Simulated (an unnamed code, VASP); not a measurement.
## AlN in two plane-wave programs

Wanted: the spread between two codes on one cell, functional and k mesh. The cell is taken from a series of runs on this material, whose earlier steps may have relaxed, scaled, displaced or heated it; both programs get it as it stands.

Calculated with the unnamed code; plane waves, with VASP 6.6.1 beside it; HSE06.

## Step 1: Set-up

It takes space group I-4m2 (No. 119, tetragonal). The conventional cell has a = 3.126 Å, b = 3.126 Å, c = 4.328 Å, α = 90.00°, β = 90.00°, γ = 90.00°. Nearest to Al lie 4 N at 1.90 Å. Nearest to N lie 4 Al at 1.90 Å. Farther neighbours and most contacts between anions are not listed.

As a file:

```xyz
4
Lattice="3.1261 0.0000 0.0000 0.0000 3.1261 0.0000 0.0000 0.0000 4.3278" Properties=species:S:1:pos:R:3 pbc="T T T"
Al    0.0000    0.0000    0.0000
Al    1.5631    1.5631    2.1639
N     1.5631    0.0000    3.2458
N     0.0000    1.5631    1.0819
```

## Step 2: VASP: single point, HSE06

With cell and atoms fixed, the geometry can't cause a difference; cores, projectors, grids and the points listed under the comparison can.

Lines of VASP's logs that name or quote its potential files are left out.

The run reads the wave functions of an earlier VASP run, which isn't shown here.

Contents of INCAR:

```
SYSTEM = AlN
PREC = Accurate
ENCUT = 520
EDIFF = 1E-06
NELM = 100
ISMEAR = -1
SIGMA = 0.02
LREAL = .FALSE.
ALGO = Normal
LHFCALC = .TRUE.
AEXX = 0.25
GGA = PE
HFSCREEN = 0.208
LASPH = .TRUE.
NBANDS = 14
PRECFOCK = Fast
LORBIT = 11
LWAVE = .FALSE.
LCHARG = .FALSE.
KPAR = 8
ISIF = 2
```

Contents of POSCAR:

```
AlN
1.0
    3.1261499800      0.0000000000      0.0000000000
    0.0000000000      3.1261499800      0.0000000000
    0.0000000000      0.0000000000      4.3277886256
Al N
2 2
Direct
    0.0000000000      0.0000000000      0.0000000000
    0.5000000000      0.5000000000      0.5000000000
    0.5000000000      0.0000000000      0.7500000000
    0.0000000000      0.5000000000      0.2500000000
```

Contents of KPOINTS:

```
Automatic mesh
0
Gamma
6 6 4
0 0 0
```

The projector-augmented-wave data sets are Al and N (PBE family, release 64).

Started as:

```console
mpirun -np 8 vasp_std
```

Numbers of over 12 decimals in the logs are rounded to 6 here.

Log:

```text
[banner, memory and clock lines left out]
running    8 mpi-ranks, on    1 nodes
 distrk:  each k-point on    1 cores,    8 groups
 distr:  one band on    1 cores,    1 groups

 POSCAR found type information on POSCAR AlN
 POSCAR found :  2 types and       4 ions
|                                                                             |
|           W    W    AA    RRRRR   N    N  II  N    N   GGGG   !!!           |
|           W    W   A  A   R    R  NN   N  II  NN   N  G    G  !!!           |
|           W    W  A    A  R    R  N N  N  II  N N  N  G       !!!           |
|           W WW W  AAAAAA  RRRRR   N  N N  II  N  N N  G  GGG   !            |
|           WW  WW  A    A  R   R   N   NN  II  N   NN  G    G                |
|           W    W  A    A  R    R  N    N  II  N    N   GGGG   !!!           |
|                                                                             |
|     For optimal performance we recommend to set                             |
|       NCORE = 2 up to number-of-cores-per-socket                            |
|     NCORE specifies how many cores store one orbital (NPAR=cpu/NCORE).      |
|     This setting can greatly improve the performance of VASP for DFT.       |
|     The default, NCORE=1 might be grossly inefficient on modern             |
|     multi-core architectures or massively parallel machines. Do your        |
|     Unfortunately you need to use the default for GW and RPA                |
|     calculations (for HF NCORE is supported but not extensively tested      |
|     yet).                                                                   |
|                                                                             |

 LDA part: xc-table for (Slater+PW92), standard interpolation
 found WAVECAR, reading the header
 POSCAR, INCAR and KPOINTS ok, starting setup
 FFT: planning ... GRIDC
 FFT: planning ... GRID_SOFT
 FFT: planning ... GRID
 reading WAVECAR
 the WAVECAR file was read successfully
 initial charge from wavefunction
 entering main loop
       N       E                     dE             d eps       ncg     rms          rms(c)
DAV:   1    -0.347736816343E+02   -0.34774E+02   -0.91994E-01  1212   0.674E+00    0.124E+01
DAV:   2    -0.347796301596E+02   -0.59485E-02   -0.14395E-02  1044   0.960E-01    0.814E+00
DAV:   3    -0.347783500678E+02    0.12801E-02   -0.37159E-04  1074   0.176E-01    0.489E+00
DAV:   4    -0.347778853255E+02    0.46474E-03   -0.13755E-04  1098   0.884E-02    0.288E+00
DAV:   5    -0.347777389701E+02    0.14636E-03   -0.38440E-05  1124   0.484E-02    0.166E+00
DAV:   6    -0.347776887538E+02    0.50216E-04   -0.11396E-05  1206   0.300E-02    0.957E-01
DAV:   7    -0.347776722990E+02    0.16455E-04   -0.42532E-06  1056   0.191E-02    0.554E-01
DAV:   8    -0.347776667113E+02    0.55877E-05   -0.12805E-06   726   0.109E-02    0.325E-01
DAV:   9    -0.347776650735E+02    0.16379E-05   -0.78797E-07   606   0.818E-03    0.184E-01
DAV:  10    -0.347776646456E+02    0.42789E-06   -0.28433E-07   558   0.465E-03
   1 F= -.34777665E+02 E0= -.34777665E+02  d E =-.117446E-11
```

Parts of OUTCAR (step 2):

```text
ion  position               nearest neighbor table
   1  0.000  0.000  0.000-   3 1.90   4 1.90   4 1.90   3 1.90   2 3.09   2 3.09   2 3.09   2 3.09
                             2 3.09   2 3.09   2 3.09   2 3.09
   2  0.500  0.500  0.500-   3 1.90   4 1.90   3 1.90   4 1.90   1 3.09   1 3.09   1 3.09   1 3.09
                             1 3.09   1 3.09   1 3.09   1 3.09
   3  0.500  0.000  0.750-   1 1.90   2 1.90   2 1.90   1 1.90
   4  0.000  0.500  0.250-   1 1.90   2 1.90   1 1.90   2 1.90

  LATTYP: Found a simple tetragonal cell.
 ALAT       =     3.1261499800
 C/A-ratio  =     1.3843829161

 Subroutine GETGRP returns: Found  8 space group operations
 (whereof  8 operations were pure point group operations)

The static configuration has the point symmetry D_2d.

 Found     30 irreducible k-points:

   k-points           NKPTS =     30   k-points in BZ     NKDIM =    144   number of bands    NBANDS=     14

   dimension x,y,z NGX =    24 NGY =   24 NGZ =   32
   dimension x,y,z NGXF=    48 NGYF=   48 NGZF=   64

   ENCUT  =  520.0 eV  38.22 Ry    6.18 a.u.   5.81  5.81  8.05*2*pi/ulx,y,z

   NELECT =      16.0000    total number of electrons

 k-points in reciprocal lattice and weights: Automatic mesh
   0.00000000  0.00000000  0.00000000       0.007
   0.16666667  0.00000000  0.00000000       0.028
   0.33333333  0.00000000  0.00000000       0.028
   0.50000000  0.00000000  0.00000000       0.014
   0.16666667  0.16666667  0.00000000       0.028
   0.33333333  0.16666667  0.00000000       0.056
   0.50000000  0.16666667  0.00000000       0.028
   0.33333333  0.33333333  0.00000000       0.028
   0.50000000  0.33333333  0.00000000       0.028
[...]
0.50000000  0.33333333  0.50000000       0.028
   0.50000000  0.50000000  0.50000000       0.007

  exchange ACFDT corr.  =         0.00000000  see jH, gK, PRB 81, 115126

 average (electrostatic) potential at core
       1 -67.8795       2 -67.8795       3 -55.0685       4 -55.0685

 E-fermi :   5.4219

 k-point     1 :       0.0000    0.0000    0.0000
  band No.  band energies     occupation
    ...
      4       2.8543      2.00000
      5       2.8543      2.00000
      6       4.8846      2.00000
      7       4.8846      2.00000
      8       4.9721      2.00000
      9       9.3892      0.00000
     10      10.3163      0.00000
     11      14.6662      0.00000
     12      18.9797      0.00000
     13      19.0053      0.00000
    ...

 k-point     2 :       0.1667    0.0000    0.0000
  band No.  band energies     occupation
    ...
      4       1.7817      2.00000
      5       3.0582      2.00000
      6       3.6107      2.00000
      7       4.6400      2.00000
      8       4.8617      2.00000
      9      10.4054      0.00000
     10      11.4459      0.00000
     11      15.6245      0.00000
     12      18.4255      0.00000
     13      19.0799      0.00000
    ...

 k-point     3 :       0.3333    0.0000    0.0000
  band No.  band energies     occupation
    ...
      4       1.0580      2.00000
      5       1.5910      2.00000
      6       3.5947      2.00000
      7       3.6790      2.00000
      8       4.6934      2.00000
      9      12.2002      0.00000
     10      13.2584      0.00000
     11      16.4923      0.00000
     12      17.0905      0.00000
     13      18.0765      0.00000
    ...

  Total       -1.2149963     -1.2149963     -0.4561848      0.0000000      0.0000000      0.0000000
  in kB      -46.0256434    -46.0256434    -17.2808758      0.0000000      0.0000000      0.0000000
  external PRESSURE =     -36.4440542 kB  Pullay stress =       0.0000000 kB

  energy-cutoff  :      520.00
  volume of cell :       42.29
      direct lattice vectors                 reciprocal lattice vectors
     3.126149980  0.000000000  0.000000000     0.319882285  0.000000000  0.000000000
     0.000000000  3.126149980  0.000000000     0.000000000  0.319882285  0.000000000
     0.000000000  0.000000000  4.327788626     0.000000000  0.000000000  0.231064889

 POSITION                                       TOTAL-FORCE (eV/Angst)
 -----------------------------------------------------------------------------------
      0.00000      0.00000      0.00000         0.000000     -0.000000      0.000000
      1.56307      1.56307      2.16389        -0.000000     -0.000000     -0.000000
      1.56307      0.00000      3.24584        -0.000000     -0.000000     -0.000000
      0.00000      1.56307      1.08195        -0.000000      0.000000     -0.000000
 -----------------------------------------------------------------------------------
    total drift:                               -0.000130     -0.000090      0.000007

  FREE ENERGIE OF THE ION-ELECTRON SYSTEM (eV)
  ---------------------------------------------------
  free  energy   TOTEN  =       -34.7776646456 eV

  energy  without entropy=      -34.7776646456  energy(sigma->0) =      -34.77766465

 total charge
# of ion       s       p       d       tot
------------------------------------------
    1        0.420   0.454   0.000   0.873
    2        0.420   0.454   0.000   0.873
    3        1.222   2.638   0.000   3.860
    4        1.222   2.638   0.000   3.860
--------------------------------------------------
tot          3.284   6.183   0.000   9.467

[... 3 further parts left out ...]
```

The run ends at a pressure of -3.64 GPa.

[end of part 1 of 2]

[Lines on the potential files, build, host, timing and source positions are cut from VASP's logs without a mark.]

[Logs are printed without paths, hosts, clocks, repeated set-up lines and the standing remarks that a program may print on its own settings, such as how far it seeks lower states.]

[Hosts, paths, dates, database ids (printed as entryN), source tags and the programs' standing remarks are cut or masked in the printed files.]

[VASP runs that did not converge can be left out without a line of their own.]
